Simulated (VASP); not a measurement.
Input of a VASP 6.6.1 run:

POSCAR

```
TlF
1.0
    3.3400289851     -0.0200484621     -0.0200484621
   -0.0200484621      3.3400289851     -0.0200484621
   -0.0200484621     -0.0200484621      3.3400289851
Tl F
1 1
Direct
    0.0000000000      0.0000000000      0.0000000000
    0.5000000000      0.5000000000      0.5000000000
```

Contents of INCAR.step1:

```
  ALGO = Normal
  EDIFF = 1E-4
  ENCUT = 520
  GGA = PE
  ISMEAR = 0
  LASPH = T
  LCHARG = F
  LREAL = F
  LWAVE = T
  NBANDS = 17
  NELM = 100
  PREC = Accurate
  SIGMA = 0.01
```

File INCAR.step2:

```
  ALGO = Normal
  EDIFF = 1E-6
  ENCUT = 520
  ISIF = 2
  ISMEAR = 0
  ISTART = 1
  LASPH = T
  LCHARG = F
  LMIXTAU = T
  LREAL = F
  LWAVE = F
  METAGGA = R2SCAN
  NBANDS = 17
  NELM = 100
  PREC = Accurate
  SIGMA = 0.01
```

File KPOINTS:

```
k-points
0
Gamma
  8 8 8
```

Potentials or basis: VASP PAW PBE potentials, release 64 (Tl_d, F).

Launch:

```sh
$ cat potpaw_PBE.64/Tl_d/POTCAR potpaw_PBE.64/F/POTCAR > POTCAR
$ cp INCAR.step1 INCAR
$ mpirun -np 1 vasp_std > vasp.out
$ cp INCAR.step2 INCAR
$ mpirun -np 1 vasp_std > vasp.out
```

(1) Estimate the band gap on the k mesh.

(2) Predict the pressure.

## Answers

(1) 1.60 eV, indirect (least direct gap 2.16 eV).

(2) 0.7 GPa.

Caveat: the PAW data sets were made with another functional, which shifts forces and pressure a little; spin-orbit coupling is left out, which as a rule narrows the gap of such compounds by several tenths of an eV.

Run time: the r2SCAN single point behind this (2 atoms in its input) took 1.7 min on one MPI rank of Intel Xeon Platinum 8375C (Ice Lake). The host was shared with other jobs, which can slow a run.
